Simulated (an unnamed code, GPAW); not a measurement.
Cd₂TeSe: GLLB-SC, run from Python

These are simulated results from GPAW 26.7.0, not measurements. The cell was built from a prototype and was relaxed with r2SCAN in plane waves (unnamed code). It may be hypothetical. All runs are without spin polarisation.

The symmetry is P-4m2 (No. 115, tetragonal); conventional cell a = 4.496 Å, c = 6.323 Å, 31.95 Å³ an atom. Se is surrounded by 4 Cd at 2.68 Å; Cd is surrounded by 2 Se at 2.68 Å and 2 Te at 2.81 Å; Te is surrounded by 4 Cd at 2.81 Å.

GLLB-SC is a model potential. Its fundamental gap is the Kohn-Sham gap plus a derivative discontinuity, which the script evaluates at the band edges among the listed k points. Its total energy isn't variational and serves nothing here.

run.py reads:

```python
import json
from ase import Atoms
from gpaw import GPAW, PW, FermiDirac

atoms = Atoms(['Se', 'Cd', 'Te', 'Cd'],
              cell=[[4.496087, -0.0, 0.0], [-0.0, 4.496087, 0.0], [0.0, 0.0, 6.322855]],
              scaled_positions=[[-0.0, -0.0, 0.0], [0.0, 0.5, 0.767827], [0.5, 0.5, 0.5], [0.5, 0.0, 0.232173]],
              pbc=True)
calc = GPAW(mode=PW(400), xc='GLLBSC', kpts={'size': (4, 4, 4), 'gamma': True},
            occupations=FermiDirac(0.02), maxiter=100, legacy_gpaw=True, txt='gpaw.txt')
atoms.calc = calc
res = {'energy': atoms.get_potential_energy(force_consistent=True)}
res['electrons'] = calc.get_number_of_electrons()
res['k'] = calc.get_ibz_k_points().tolist()
res['levels'] = [calc.get_eigenvalues(kpt=i).tolist() for i in range(len(res['k']))]
points = [[0.0, 0.0, 0.0], [0.0, 0.5, 0.0], [0.5, 0.5, 0.0], [0.0, 0.0, 0.5], [0.0, 0.5, 0.5], [0.5, 0.5, 0.5]]
bands = calc.fixed_density(kpts=points, symmetry='off', nbands=round(res['electrons']) // 2 + 6, convergence={'bands': -2}, txt='bands.txt')
res['points'] = [bands.get_eigenvalues(kpt=i).tolist() for i in range(len(points))]
homo, lumo = bands.get_homo_lumo()
potential = calc.hamiltonian.xc.response.calculate_discontinuity_potential(homo, lumo)
res['discontinuity'] = bands.hamiltonian.xc.response.calculate_discontinuity(potential)
json.dump(res, open('results.json', 'w'))
print('free energy (eV):', round(res['energy'], 5))
```

Command: `python run.py`.

The log gpaw.txt, trimmed of paths, versions and times, then the last line on the terminal. An iter line gives the energy in eV and the logarithms of the changes of orbitals (plane waves alone) and density (c: converged):

```
___ ___ ___ _ _ _
 |   |   |_  | | | |

 | | | | | . | | | |

 |__ |  _|___|_____|  26.7.0
 |___|_|

Input parameters:
  kpts: {gamma: True,
         size: (4, 4, 4)}
  maxiter: 100
  mode: {ecut: 400.0,
         name: pw}
  occupations: {fixmagmom: False,
                name: fermi-dirac,
                width: 0.02}
  xc: GLLBSC

System changes: positions, numbers, cell, pbc, initial_charges, initial_magmoms

Initialize ...

species:
  Se:
    name:    Selenium
    Z:       34.0
    valence: 6
    core:    28
    charge:  0.0  # [|e|]
    compensation charges:
      type: gauss
      rc: 0.27  # [Å]
      lmax: 2
    cutoffs:
      filter: 1.77  # [Å]
      core: 2.61  # [Å]
    projectors
    | kind |    occ | energy [eV] | rcut [Å] |

    |------|--------|-------------|----------|

    |   4s |  2.000 |     -19.929 |    0.847 |

    |   4p |  4.000 |      -9.440 |    1.005 |

    |    s |        |       7.282 |    0.847 |

    |    p |        |      17.771 |    1.005 |

    |    d |        |       0.000 |    0.847 |

    Using partial waves for Se as LCAO basis

  Cd:
    name:    Cadmium
    Z:       48.0
    valence: 12
    core:    36
    charge:  0.0  # [|e|]
    compensation charges:
      type: gauss
      rc: 0.38  # [Å]
      lmax: 2
    cutoffs:
      filter: 2.12  # [Å]
      core: 2.62  # [Å]
    projectors
    | kind |    occ | energy [eV] | rcut [Å] |

    |------|--------|-------------|----------|

    |   5s |  2.000 |      -8.047 |    1.191 |

    |   5p |  0.000 |      -3.235 |    1.228 |

    |   4d | 10.000 |     -14.478 |    1.164 |

    |    s |        |      19.165 |    1.191 |

    |    p |        |      23.976 |    1.228 |

    |    d |        |      12.733 |    1.164 |

    Using partial waves for Cd as LCAO basis

  Te:
    name:    Tellurium
    Z:       52.0
    valence: 6
    core:    46
    charge:  0.0  # [|e|]
    compensation charges:
      type: gauss
      rc: 0.36  # [Å]
      lmax: 2
    cutoffs:
      filter: 2.09  # [Å]
      core: 3.17  # [Å]
    projectors
    | kind |    occ | energy [eV] | rcut [Å] |

    |------|--------|-------------|----------|

    |   5s |  2.000 |     -17.259 |    1.180 |

    |   5p |  4.000 |      -8.515 |    1.196 |

    |    s |        |       9.952 |    1.180 |

    |    p |        |      18.697 |    1.196 |

    |    d |        |       0.000 |    1.238 |

    Using partial waves for Te as LCAO basis

Reference energy: -554973.523099  # eV

Spin-paired calculation

Convergence criteria:
 Maximum [total energy] change in last 3 cyles: 0.0005 eV / valence electron
 Maximum integral of absolute [dens]ity change: 0.0001 electrons / valence electron
 Maximum integral of absolute [eigenst]ate change: 4e-08 eV^2 / valence electron
 Maximum number of scf [iter]ations: 100
 (Square brackets indicate name in SCF output, whereas a 'c' in
 the SCF output indicates the quantity has converged.)

Symmetries present (total): 8

  ( 1  0  0)  ( 1  0  0)  ( 0  1  0)  ( 0  1  0)  ( 0 -1  0)  ( 0 -1  0)
  ( 0  1  0)  ( 0 -1  0)  ( 1  0  0)  (-1  0  0)  ( 1  0  0)  (-1  0  0)
  ( 0  0  1)  ( 0  0  1)  ( 0  0 -1)  ( 0  0 -1)  ( 0  0 -1)  ( 0  0 -1)

  (-1  0  0)  (-1  0  0)
  ( 0  1  0)  ( 0 -1  0)
  ( 0  0  1)  ( 0  0  1)

64 k-points: 4 x 4 x 4 Monkhorst-Pack grid + [1/8,1/8,1/8]
18 k-points in the irreducible part of the Brillouin zone
       k-points in crystal coordinates                weights
   0:     0.00000000    0.00000000    0.00000000          1/64
   1:     0.00000000    0.00000000    0.25000000          2/64
   2:     0.00000000    0.00000000    0.50000000          1/64
   3:     0.25000000    0.00000000    0.00000000          4/64
   4:     0.25000000    0.00000000    0.25000000          8/64
   5:     0.25000000    0.00000000    0.50000000          4/64
   6:     0.25000000    0.25000000    0.00000000          4/64
   7:     0.25000000    0.25000000    0.25000000          8/64
   8:     0.25000000    0.25000000    0.50000000          4/64
   9:     0.50000000    0.00000000    0.00000000          2/64
          ...
  17:     0.50000000    0.50000000    0.50000000          1/64

Wave functions: Plane wave expansion
  Cutoff energy: 400.000 eV
  Number of coefficients (min, max): 2304, 2348
  Pulay-stress correction: 0.000000 eV/Ang^3 (de/decut=0.000000)
  Using FFTW library
  ScaLapack parameters: grid=1x1, blocksize=None
  Wavefunction extrapolation:
    Improved wavefunction reuse through dual PAW basis

Occupation numbers: Fermi-Dirac:
  width: 0.0200  # eV

Eigensolver
   Davidson(niter=2)

Densities:
  Coarse grid: 21*21*30 grid
  Fine grid: 42*42*60 grid
  Total Charge: 0.000000

Density mixing:
  Method: separate
  Backend: msr1
  Linear mixing parameter: 0.05
  old densities: 10
  Width of damping distribution: 1.1
  Damping of long wavelength oscillations: 20

Hamiltonian:
  XC and Coulomb potentials evaluated on a 42*42*60 grid
  Using the GLLBSC Exchange-Correlation functional
  External potential:
    NoExternalPotential

XC parameters: GLLBSC functional being used consists of
  -----------------------------------------------------------------------
  | Weight | Module     | Description                                   |

  -----------------------------------------------------------------------
  |  1.000 | SCREENING  | GGA_X_PBE_SOL with 2 nearest neighbor stencil |

  |  1.000 | RESPONSE   | eps=0.0500 eV                                 |

  |  1.000 | XC         | GGA_C_PBE_SOL with 2 nearest neighbor stencil |

  -----------------------------------------------------------------------

Total number of cores used: 1

Number of atoms: 4
Number of atomic orbitals: 26
Number of bands in calculation: 26
Number of valence electrons: 36
Bands to converge: occupied

... initialized

Initializing position-dependent things.

Density initialized from atomic densities
Creating initial wave functions:
  26 bands from LCAO basis set

    .----------.
   /|          |

  / |          |

 * Cd          |

 |  |          |

 |  |          |

 |  |   Te     |

 |  |          |

 |  .----------.
 | /   Cd     /
 |/          /
 Se---------*
Positions:
   0 Se     0.000000    0.000000    0.000000    ( 0.0000,  0.0000,  0.0000)
   1 Cd     0.000000    2.248044    4.854859    ( 0.0000,  0.0000,  0.0000)
   2 Te     2.248044    2.248044    3.161427    ( 0.0000,  0.0000,  0.0000)
   3 Cd     2.248044    0.000000    1.467996    ( 0.0000,  0.0000,  0.0000)

Unit cell:
           periodic     x           y           z      points  spacing
  1. axis:    yes    4.496087   -0.000000    0.000000    21     0.2141
  2. axis:    yes   -0.000000    4.496087    0.000000    21     0.2141
  3. axis:    yes    0.000000    0.000000    6.322855    30     0.2108

  Lengths:   4.496087   4.496087   6.322855
  Angles:   90.000000  90.000000  90.000000

Effective grid spacing dv^(1/3) = 0.2130

iter:   1   -12.212476
iter:   2   -12.295279   -0.81  -1.22
iter:   3   -11.474318   -1.71  -1.12
iter:   4   -11.491273   -1.81  -1.50
iter:   5   -11.475075c  -2.31  -1.34
iter:   6   -11.494174   -3.06  -1.77
iter:   7   -11.511083   -3.35  -1.83
iter:   8   -11.598552   -2.83  -1.84
iter:   9   -11.586789   -4.21  -2.44
iter:  10   -11.590357c  -3.61  -2.54
iter:  11   -11.593201c  -4.84  -2.64
iter:  12   -11.601250c  -4.41  -2.89
iter:  13   -11.601367c  -5.61  -3.64
iter:  14   -11.599996c  -6.18  -4.16c
iter:  15   -11.599777c  -6.75  -4.29c
iter:  16   -11.599197c  -7.48c -4.61c

Converged after 16 iterations.

Energy contributions relative to reference atoms: (reference = -554973.523099)

Kinetic:       +111.241734
Potential:     -101.758988
External:        +0.000000
XC:             -20.993551
Entropy (-ST):   -0.000000
Local:           -0.088392
SIC:             +0.000000
--------------------------
Free energy:    -11.599197
Extrapolated:   -11.599197

GLLBSC response reference energy: 2.31913 eV (from HOMO)

Showing only first 2 kpts
 Kpt  Band  Eigenvalues  Occupancy
  0    16      2.31906    2.00000
  0    17      2.31906    2.00000
  0    18      3.11484    0.00000
  0    19      5.51662    0.00000

  1    16      2.03535    2.00000
  1    17      2.03535    2.00000
  1    18      4.31577    0.00000
  1    19      5.58964    0.00000

Fermi level: 2.72995

Gap: 0.796 eV
Transition (v -> c):
  (s=0, k=0, n=17, [0.00, 0.00, 0.00]) -> (s=0, k=0, n=18, [0.00, 0.00, 0.00])
No difference between direct/indirect transitions

free energy (eV): -11.5992
```

The gap in the log is over the mesh alone; results.json adds the listed points. GLLB-SC gives a gap of 1.14 eV (0.796 eV Kohn-Sham over the listed points plus 0.347 eV discontinuity). On the same cell, plane-wave PBE (unnamed code, 6×6×4 k points and the special points) gives a gap of 0.46 eV and r2SCAN a gap of 0.92 eV; on shared hosts these took about 19 and 45 core-seconds on the 4-atom cell. Spin-orbit coupling, left out in all these runs, can cut or reorder the gap by tenths of an eV, up to about 1 eV with Pb or Bi.

Spin-orbit coupling is left out, which matters wherever the heavy atoms make up the band edges.
